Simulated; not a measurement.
Two free-standing sheets computed with a plane-wave code: P (buckled honeycomb monolayer, relaxed with r2SCAN, a = 3.273 Å); ZnF2 (1T monolayer, relaxed with r2SCAN, a = 3.117 Å). These are one-electron levels of isolated sheets against the vacuum level; interface dipoles and quasiparticle corrections are left out. Computed values alone, no measurements; non-magnetic cells, some hypothetical.

| level | P valence top (eV) | P conduction bottom (eV) | ZnF2 valence top (eV) | ZnF2 conduction bottom (eV) |
| --- | --- | --- | --- | --- |
| PBE | -6.16 | -4.30 | -8.87 | -4.21 |
| r2SCAN | -6.39 | -4.25 | -9.32 | -3.91 |
| HSE06 | -6.71 | -4.04 | -10.71 | -3.54 |
| PBE0 | -7.08 | -3.70 | -11.12 | -3.19 |

**Work out the band offsets of the pair with HSE06.** Valence offset: -6.71 − (-10.71) = 4.00 eV, with P on top. Conduction offset: |-4.04 − (-3.54)| = 0.50 eV, with P lower.

**Which type of alignment is that, and where do carriers collect?** Type I: both edges of P lie inside the gap of ZnF2, so electrons and holes collect in P. All levels in the table give this type.

**What is the lattice mismatch?** (3.117 − 3.273)/3.273 = -4.8 %, so a stack forms a moiré pattern or strains both layers.

**Do the edges of ZnF2 straddle the water redox levels at pH 0, −4.44 and −5.67 eV?** The conduction bottom, -3.54 eV, lies 0.90 eV above H⁺/H₂, and the valence top, -10.71 eV, 5.04 eV below O₂/H₂O: yes, before overpotentials and solvation.

Where an edge lies off the special points, it is a point of the mesh or the k point where a search put PBE's edge or least direct gap, reused for the other functionals, whose own edges may lie a little apart; PBE's own value is read along its path and can be a few hundredths of an eV high.

The meshes of the hybrids are coarse, so their gaps aren't converged to the digits shown.

For some runs the program warns that the potential is rough where the density is thin, which bears on empty states near the vacuum.

Cost: 12 timed runs behind this (inputs of 2 to 3 atoms) took 1.8 to 21 s of wall time each (median 8.4 s), on 2 threads of AMD EPYC 7R13 (Zen 3), plus one NVIDIA H100 GPU for 8 of the runs. Among them: PBE band structure (2 runs), 1.8 to 3.4 s each on 2 threads; r2SCAN relaxation (2 runs), 6.6 to 9.3 s each on one NVIDIA H100 GPU, with 2 threads; PBE relaxation (2 runs), 4 to 15 s each on one NVIDIA H100 GPU, with 2 threads; HSE06 single point (2 runs), 9.6 to 21 s each on one NVIDIA H100 GPU, with 2 threads. Each time covers all that its run computed. The hosts were shared with other jobs. The program was a development build.
